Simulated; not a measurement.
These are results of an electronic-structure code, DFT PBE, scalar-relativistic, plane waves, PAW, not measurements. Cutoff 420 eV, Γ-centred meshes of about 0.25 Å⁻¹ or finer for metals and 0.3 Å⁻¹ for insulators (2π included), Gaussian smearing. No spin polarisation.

Relaxed forms of ScAl2As3:

Cell 1.

Space group Immm (No. 71). a = 3.763 Å, b = 5.468 Å, c = 11.358 Å, α = 90.00°, β = 90.00°, γ = 90.00°
```tsv
atom	site	symmetry	x	y	z
Sc	2a	mmm	0.0000	0.0000	0.0000
Al	4i	mm2	0.5000	0.5000	0.8343
As	4j	mm2	0.0000	0.5000	0.6765
As	2d	mmm	0.0000	0.5000	0.0000
```

Cell 2.

Space group Cmc2_1 (No. 36). a = 12.580 Å, b = 7.287 Å, c = 6.573 Å, α = 90.00°, β = 90.00°, γ = 90.00°
| atom | site | symmetry | x | y | z |
| --- | --- | --- | --- | --- | --- |
| Sc | 4a | m.. | 0.5000 | 0.6681 | 0.5125 |
| Al | 8b | 1 | 0.3307 | 0.1642 | 0.4960 |
| As | 8b | 1 | 0.6765 | 0.8436 | 0.6199 |
| As | 4a | m.. | 0.5000 | 0.3129 | 0.6059 |

Cell 3.

Space group P3m1 (No. 156). a = 3.995 Å, b = 3.995 Å, c = 10.102 Å, α = 90.00°, β = 90.00°, γ = 120.00°
```json
{"atom": "Sc", "site": "1a", "symmetry": "3m.", "x": "0.0000", "y": "0.0000", "z": "0.0599"}
{"atom": "Al", "site": "1a", "symmetry": "3m.", "x": "0.0000", "y": "0.0000", "z": "0.7523"}
{"atom": "Al", "site": "1b", "symmetry": "3m.", "x": "0.3333", "y": "0.6667", "z": "0.4238"}
{"atom": "As", "site": "1c", "symmetry": "3m.", "x": "0.6667", "y": "0.3333", "z": "0.8592"}
{"atom": "As", "site": "1a", "symmetry": "3m.", "x": "0.0000", "y": "0.0000", "z": "0.5107"}
{"atom": "As", "site": "1b", "symmetry": "3m.", "x": "0.3333", "y": "0.6667", "z": "0.1841"}
```

Their energies and Kohn–Sham gaps, in order of energy:

```tsv
row	ΔE (meV/atom)	gap on mesh (eV)
a	0	0.70
b	32	1.51
c	98	none
```

Question: Which row belongs to which cell?

Answer: Row a is cell 3, row b is cell 2, row c is cell 1. Counting As atoms around Al and Sc (those within 1.25 times the shortest such distance or 1.15 times the sum of covalent radii; a plus sign parts nearer from farther groups): cell 1 (Immm, 19.5 Å³/atom) has Sc 6, Al 6; cell 2 (Cmc2_1, 25.1 Å³/atom) has Sc 4, Al 4; cell 3 (P3m1, 23.3 Å³/atom) has Sc 3+3, Al 4.

Gaps are read on each cell's k mesh and can be smaller between its points; Kohn–Sham gaps at this level usually fall short of measured ones, and a small gap can close altogether. Trial moments fell under 0.15 μB along the way in Immm; another start might hold them. With atoms moved at random, cell 2 and cell 3 came back. Cell 1 had no clear such test and can be a saddle point.

Wall-clock times, where recorded: PBE single point (6 atoms), 19 s on one thread; PBE cell relaxation (3 runs, 6 to 12 atoms), 74 to 95 s each on one thread; PBE phonon run, 11 min on 3 threads. They ran on Intel Xeon 6975P-C (Granite Rapids). Launch command of the longest: `dft run input.yaml --threads 3 --pin off --max-ram 7680MiB --backend cpu --events-out ev --progress --plain --runs-dir out`. This isn't a like-for-like benchmark. The hosts were shared, so the times are rough. The program was a development build.
